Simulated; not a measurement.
# Nb started on a Si site next to a Si vacancy in α-quartz SiO2, 71 atoms, charge +1

All numbers come from an electronic-structure code (PAW, plane waves, no spin–orbit coupling) at the single k point (¼, ¼, ¼) without its symmetry partners. The atoms were relaxed with PBEsol in a fixed cell; other functionals are single points on those atoms unless said otherwise. The valence top and gap of the host come from its small cell on a dense mesh, with the band extrema sought between the mesh points, lined up by the mean potential, PBEsol gap 5.72 eV, HSE06 gap 7.67 eV, r²SCAN gap 6.49 eV. The charge correction uses an assumed dielectric constant of 4.5.

Cell: a = 9.902 Å, b = 9.902 Å, c = 10.886 Å, α = 90.00°, β = 90.00°, γ = 120.00°.

Nearest atoms after relaxation, from the placed atom (for vacancies from the middle of the vacant sites): O at 1.81 Å, O at 1.85 Å, O at 1.86 Å, O at 1.87 Å, O at 3.13 Å, Si at 3.23 Å, Si at 3.34 Å, Si at 3.34 Å.

Chemical potentials μ are those of reference phases of the elements at zero temperature by the same functional (the usual solids, diamond for C, grey Sn, and the molecules H2, N2, O2, F2, Cl2, Br2 and S8).

```tsv
functional	E(defect) − E(host) − Σ nμ + q·E_VBM (eV)	monopole (eV)	alignment (eV)	formation energy at E_F = VBM (eV)	moment (μB)	wall time, shared host
PBEsol	14.25	0.47	-0.07	14.65	4.0	2.7 min on NVIDIA H100 (relaxation)
HSE06	14.13	0.47	-0.01	14.59	4.0	2.1 min on NVIDIA H100
r²SCAN	14.48	0.47	-0.05	14.90	4.0	18 s on NVIDIA H100
```

HSE06 one-electron levels near the gap (the ten most localised at most), from the host's valence top, not corrected for the charge's images:

```
level (eV)  spin  filling  atoms sharing it  element of the atom with most weight
      0.15  down     1.00               8.4                                     O
      0.25  down     1.00               5.0                                     O
      2.29  down     0.00               2.0                                     O
      2.72  down     0.00               3.2                                     O
      3.62  down     0.00               2.3                                     O
      3.89  down     0.00               2.1                                     O
      5.95    up     0.00               2.3                                    Nb
      6.06  down     0.00               2.5                                    Nb
      6.21    up     0.00               2.4                                    Nb
      6.28  down     0.00               2.5                                    Nb
```

r²SCAN one-electron levels near the gap (the ten most localised at most), from the host's valence top, not corrected for the charge's images:

```tsv
level (eV)	spin	filling	atoms sharing it	element of the atom with most weight
0.93	down	0.00	3.1	O
1.74	down	0.00	2.4	O
1.89	down	0.00	3.0	O
2.05	down	0.00	2.1	O
4.94	up	0.00	2.3	Nb
5.02	down	0.00	2.4	Nb
5.22	up	0.00	2.4	Nb
5.28	down	0.00	2.5	Nb
6.41	up	0.00	2.8	Nb
6.48	down	0.00	2.8	Nb
```

PBEsol tends to spread a hole over several anions where a hybrid would trap it on one, and single points on PBEsol atoms lack that distortion.

All elements are taken at their own reference at once; growth conditions shift these energies, within the limits that competing phases set.

One k point and a cell of this size can leave errors of several tenths of an eV in such numbers.
